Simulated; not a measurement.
# Al4Ir: competing structures

All numbers below come from an electronic-structure code, DFT PBE, scalar-relativistic, plane waves, PAW. Settings: cutoff 420 eV, Γ-centred meshes spaced at most about 0.3 Å⁻¹, and about 0.25 Å⁻¹ or finer for metals (2π included), Gaussian smearing. Cells run with spin keep no moment; the others have no spin polarisation.

Energies over the elements count from the elements' standard structures at the same level, with no fitted energy shifts.

Temperature and zero-point effects are left out. The comparison covers the computed candidates alone. Spin–orbit coupling, which can matter for Ir, is left out.

Invented guesses were relaxed alike, and ends that match in structure were merged. ΔE counts from the first row. Coordination counts all near atoms (those within 1.25 times the shortest distance at each site; a plus sign parts nearer from farther groups; a slash parts the counts of unlike sites). The ends were matched against large subsets of the Crystallography Open Database and the Materials Project, so a missing match doesn't prove that a structure is unreported.

```
#        reached from  type and space group  atoms  Å³/atom       coordination  ΔE (meV/atom)  gap on mesh (eV)  in databases
1         random cell      P4/mmm (No. 123)      5     16.5  Al 9/12+1, Ir 8+4              0              0.00      no match
2  NiHg4 type (Im-3m)       Im-3m (No. 229)      5     19.2       Al 2+6, Ir 8             86              0.00      no match
3         random cell    P6_3/mmc (No. 194)     10     26.7       Al 6/8, Ir 8            181              0.00      no match
4    MnB4 type (Immm)         Immm (No. 71)      5     17.4     Al 6+2, Ir 4+8            301              0.00      no match
5         random cell      P6/mmm (No. 191)      5     22.0     Al 6/2+6, Ir 2            999              0.00      no match
6         random cell       Pm-3m (No. 221)      5     20.6    Al 2/6, Ir 12+8           1439              0.00      no match
```

The lowest: Space group P4/mmm (No. 123), tetragonal, a = 2.905 Å, c = 9.767 Å. Around Al on its first site lie 4 Ir at 2.60 Å, 8 Al at 2.84–2.91 Å and 1 Al at 3.20 Å; Al on its second site has 1 Al at 2.65 Å and 8 Al at 2.84–2.91 Å; Ir has 8 Al at 2.60 Å and 4 Ir at 2.91 Å. Its energy over the elements is −0.30 eV/atom. Whether it is stable depends on the other phases of the system, which aren't compared here. An observed structure of this formula, if there is one, may be missing.

```cif
data_structure
_symmetry_space_group_name_H-M 'P 1'
_symmetry_Int_Tables_number 1
_cell_length_a 2.9055
_cell_length_b 2.9055
_cell_length_c 9.7673
_cell_angle_alpha 90.000
_cell_angle_beta 90.000
_cell_angle_gamma 90.000
_cell_volume 82.45
loop_
_atom_site_label
_atom_site_type_symbol
_atom_site_fract_x
_atom_site_fract_y
_atom_site_fract_z
_atom_site_occupancy
Al1 Al 0.00000 0.00000 0.16363 1
Al2 Al 0.00000 0.00000 0.83637 1
Al3 Al 0.50000 0.50000 0.36449 1
Al4 Al 0.50000 0.50000 0.63551 1
Ir1 Ir 0.50000 0.50000 0.00000 1
```

The second: Space group Im-3m (No. 229), cubic, a = 5.767 Å. Al has 2 Ir at 2.50 Å and 6 Al at 2.88 Å; around Ir lie 8 Al at 2.50 Å. Counting all near atoms, the first has Al 9/12+1, Ir 8+4 and the second has Al 2+6, Ir 8. Shaken at random and relaxed again, row 3 came back. Cells without such a test can be saddle points.

```
Al Ir
1.0
    -2.88349    2.88349    2.88349
     2.88349   -2.88349    2.88349
     2.88349    2.88349   -2.88349
Al Ir
4 1
Direct
  0.00000 0.00000 0.50000
  0.50000 0.00000 0.00000
  0.50000 0.50000 0.50000
  0.00000 0.50000 0.00000
  0.00000 0.00000 0.00000
```

Some candidate types were left out of the draw beforehand, so a known form may be missing.
